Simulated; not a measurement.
## Ni, beta-Sn type: geometry optimisation

Level of theory: DFT, PBEsol, plane waves (420 eV) with PAW, scalar-relativistic. The PAW files were generated under PBE, with cores re-solved for the functional.

k-point mesh 15×15×10, Fermi-Dirac smearing 0.1 eV, no spin polarisation. Cell and atoms relax.

Starting structure:

```yaml
crystal:
  lattice:
    - [-2.1910720922, 2.1910720922, 1.1963253623]
    - [2.1910720922, -2.1910720922, 1.1963253623]
    - [2.1910720922, 2.1910720922, -1.1963253623]
  atoms:
    - { symbol: Ni, position: [0.0, 0.0, 0.0] }
    - { symbol: Ni, position: [0.75, 0.25, 0.5] }
hamiltonian:
  xc: pbesol
  pseudopotentials:
    kind: paw
    paw:
      Ni: "pseudopotentials/Ni.paw"
basis:
  ecutwfc: 420
  fft_grid_basis: typed
kpoints:
  mp_grid: { grid: [15, 15, 10], shift: [0, 0, 0] }
magnetization:
  spin_polarized: false
scf:
  occupations: { method: fermi_dirac, width: 0.1 }
relax:
  max_steps: 60
  f_tol: 0.01
  cell: {}
output:
  write_density: true
  write_potential: true
  elf: true
  volumetric_format: npy
```

**Question.** What cell does the relaxation end in?

**Answer.** Fddd with a = 2.395 Å, b = 4.272 Å, c = 8.203 Å; 10.49 Å³ per atom against 11.49 at the start (-8.7 %).

The cell has left the beta-Sn structure type; it ends in Fddd.

**Question.** How much energy does the relaxation gain?

**Answer.** 401.8 meV per atom.

The k-point mesh keeps fewer symmetry operations than the starting structure has, so the cell can leave it.

Spin polarisation is off here; a magnetic state may lie lower.

The PBEsol relaxation behind this (2 atoms in its input) took 3.5 min (wall time) on 2 threads of Intel Xeon Platinum 8375C (Ice Lake). The host was shared with other jobs. The program was a development build.
